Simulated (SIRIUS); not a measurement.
Set up this calculation in SIRIUS 7.10.0, as the native input.

| Item | Value |
| --- | --- |
| Task | single point |
| Functional | PBE |
| Potentials or basis | PseudoDojo 0.4.1 PBE standard (scalar relativistic) |
| Cutoff | 1254 eV |
| Density cutoff | 5016 eV |
| k mesh | 11 × 11 × 10 |
| Occupations | fermi-dirac, width 0.05 eV |
| Spin | no spin polarisation |
| Libxc names | ["XC_GGA_X_PBE", "XC_GGA_C_PBE"] |
| Energy tol | 1e-08 Ha |
| Density tol | 1e-06 |
| Mixer | anderson |
| Mixing beta | 0.7 |
| Max scf | 100 |
| Radial cutoff for the potentials' integrals | 6.5 bohr |

Crystal: CuO.

```xyz
2
Lattice="2.8363 0.0000 0.0000 -1.4182 2.4563 0.0000 0.0000 0.0000 2.7681" Properties=species:S:1:pos:R:3 pbc="T T T"
Cu    0.0271    0.0113   -0.0529
O     1.3653    0.8053    1.4051
```

The cell comes from a database or a generator and needn't be the stable form of this composition.

The cell isn't the ideal one: atoms moved at random, drawn with an rms of 0.05 Å.

These files were run (other wordings do the same):

sirius.json

```json
{
  "control": {
    "processing_unit": "cpu",
    "verbosity": 2,
    "num_bands_to_print": 20,
    "print_forces": true,
    "print_stress": true
  },
  "parameters": {
    "electronic_structure_method": "pseudopotential",
    "xc_functionals": ["XC_GGA_X_PBE", "XC_GGA_C_PBE"],
    "gk_cutoff": 9.6,
    "pw_cutoff": 19.2,
    "ngridk": [11, 11, 10],
    "shiftk": [0, 0, 0],
    "smearing": "fermi_dirac",
    "smearing_width": 0.0018374661,
    "num_bands": 20,
    "num_mag_dims": 0,
    "num_dft_iter": 100,
    "energy_tol": 1e-08,
    "density_tol": 1e-06
  },
  "iterative_solver": {
    "type": "davidson",
    "min_tolerance": 1e-09,
    "tolerance_scale": [0.1, 0.25]
  },
  "mixer": {
    "type": "anderson",
    "beta": 0.7,
    "max_history": 8
  },
  "settings": {
    "tol_ne": 1e-10,
    "pseudo_grid_cutoff": 6.5
  },
  "unit_cell": {
    "lattice_vectors": [
      [5.359877658299, 0.0, 0.0],
      [-2.679938819701, 4.641790215812, 0.0],
      [0.0, 0.0, 5.230975036276]
    ],
    "atom_coordinate_units": "lattice",
    "atom_types": ["Cu", "O"],
    "atom_files": {
      "Cu": "Cu.json",
      "O": "O.json"
    },
    "atoms": {
      "Cu": [
        [0.011865, 0.004601, -0.01911]
      ],
      "O": [
        [0.645275, 0.327836, 0.507611]
      ]
    }
  }
}
```

Potentials or basis: PseudoDojo 0.4.1 PBE standard (scalar relativistic).

Launch:

```sh
$ upf_to_json Cu.upf
$ upf_to_json O.upf
$ OMP_NUM_THREADS=1 sirius.scf --input=sirius.json --output=out.json --task=0
```

It gave:

- Pressure: 0.1 GPa
- Largest force: 0.271 eV/Å
- Band gap on the k mesh: none (metal or under the smearing width)

Caveat: an odd number of electrons without spin polarisation forces a metal; a magnetic or distorted state may lie lower; the run has no spin polarisation; semilocal functionals often make such compounds metallic where correlation or magnetic order opens a gap, which also shifts bond lengths.

Run time: 6.2 min on 1 thread of Arm Neoverse V2, on a shared host, peak memory 2.1 GiB.
